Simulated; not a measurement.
## From formation energies to a reaction energy: Be2Zn3Se5

Level of theory: DFT PBE, scalar-relativistic, plane waves, PAW. All cells share a 420 eV cutoff and Γ-centred k meshes spaced at most about 0.3 Å⁻¹ (2π included). No spin polarisation.

The zero of energy is the elements' standard structures at the same level; no fitted shifts are applied.

These are static total energies at zero pressure. The reference form of Se is held partly by dispersion forces, which this level lacks.

A trial structure of Be2Zn3Se5 (reached from: Be and Zn ordered on zinc blende sites; relaxed: space group I-4m2 (No. 119), a = 3.878 Å, c = 27.863 Å) has a formation energy of -0.716 eV/atom. At its composition the lowest mixture among the elements and 3 reference phases computed alike (others may be missing) consists of these:

| phase | source | ΔE_f (eV/atom) |
| --- | --- | --- |
| BeSe (F-43m) | COD | -0.797 |
| ZnSe (F-43m) | Materials Project | -0.713 |

**Question.** Write the balanced decomposition and find its energy per atom, per formula unit and per mole of formula units.

**Answer.** Balancing Be, Zn and Se gives Be2Zn3Se5 → 2 BeSe + 3 ZnSe. The left side holds 10 atoms, and the products take 4/10 (BeSe) and 6/10 (ZnSe) of them. The mixture therefore lies at 4/10 × (-0.797) + 6/10 × (-0.713) = -0.747 eV/atom. The reaction energy is -0.747 − (-0.716) = -0.031 eV/atom. Times 10 atoms that is -0.310 eV per Be2Zn3Se5, and times 96.485 it is -30 kJ per mole of Be2Zn3Se5. Decomposition is downhill, so the trial structure is unstable against this mixture.
